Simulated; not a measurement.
# Phonons of ScAs (rocksalt structure)

Method: PBEsol, scalar-relativistic; no spin polarisation; PAW, 420 eV, Gaussian smearing of 0.15 eV. The datasets are the program's generated set soft_2.

```yaml
crystal:
  lattice:
    - [0.00000, 2.70512, 2.70512]
    - [2.70512, 0.00000, 2.70512]
    - [2.70512, 2.70512, 0.00000]
  atoms:
    - { symbol: Sc, position: [0.50000, 0.50000, 0.50000] }
    - { symbol: As, position: [0.00000, 0.00000, 0.00000] }
```

The start was a prototype's sites filled with these elements; the Crystallography Open Database holds the compound in this structure.

Force constants come from finite displacements in a 3×3×3 supercell (the unit cell's 12×12×12 k-mesh, folded to it); the long-range dipole term is not included. Points in reciprocal vectors of this cell: Γ = (0.000, 0.000, 0.000), X = (0.500, 0.000, 0.500), U = (0.625, 0.250, 0.625), K = (0.375, 0.375, 0.750), L = (0.500, 0.500, 0.500), W = (0.500, 0.250, 0.750).

Frequencies at the named points (cm⁻¹, imaginary ones negative):
| point | ω (cm⁻¹) |
| --- | --- |
| Γ | 0 0 0 248 248 248 |
| X | 113 113 131 239 239 247 |
| U | 126 143 156 220 250 254 |
| K | 126 143 156 220 250 254 |
| L | 171 171 192 192 211 287 |
| W | 122 122 183 224 249 249 |

**Question.** Is the structure dynamically stable along this path, and where does the spectrum end?

**Answer.** Yes: no branch is imaginary beyond numerical noise. The highest frequency is 287 cm⁻¹, at L. Points that don't fit the supercell are interpolated.

**Question.** What does the harmonic approximation give for the vibrational free energy, entropy and heat capacity?

**Answer.** Zero-point energy 35.1 meV/atom.
| T (K) | F_vib (meV/atom) | S (J/K per mole of atoms) | C_V (J/K per mole of atoms) |
| --- | --- | --- | --- |
| 100 | 32.3 | 8.3 | 14.1 |
| 200 | 16.9 | 20.8 | 21.2 |
| 300 | -9.7 | 29.9 | 23.2 |
| 400 | -44.3 | 36.7 | 23.9 |
| 500 | -85.2 | 42.1 | 24.3 |
| 600 | -131.2 | 46.5 | 24.5 |
| 700 | -181.4 | 50.3 | 24.6 |
| 800 | -235.2 | 53.6 | 24.7 |
| 900 | -292.3 | 56.5 | 24.7 |
| 1000 | -352.2 | 59.1 | 24.8 |

The highest mode, 287 cm⁻¹, is worth 410 K. At 300 K the heat capacity has reached 93 % of the classical limit 3R = 24.9 J/K per mole of atoms.

The crystal is a metal or nearly so; low and unstable modes depend on mesh and smearing.

Cost: 4.1 min on 4 threads of AMD EPYC 9R45 96-Core Processor (Zen 5) (shared host), peak memory 5.9 GiB.
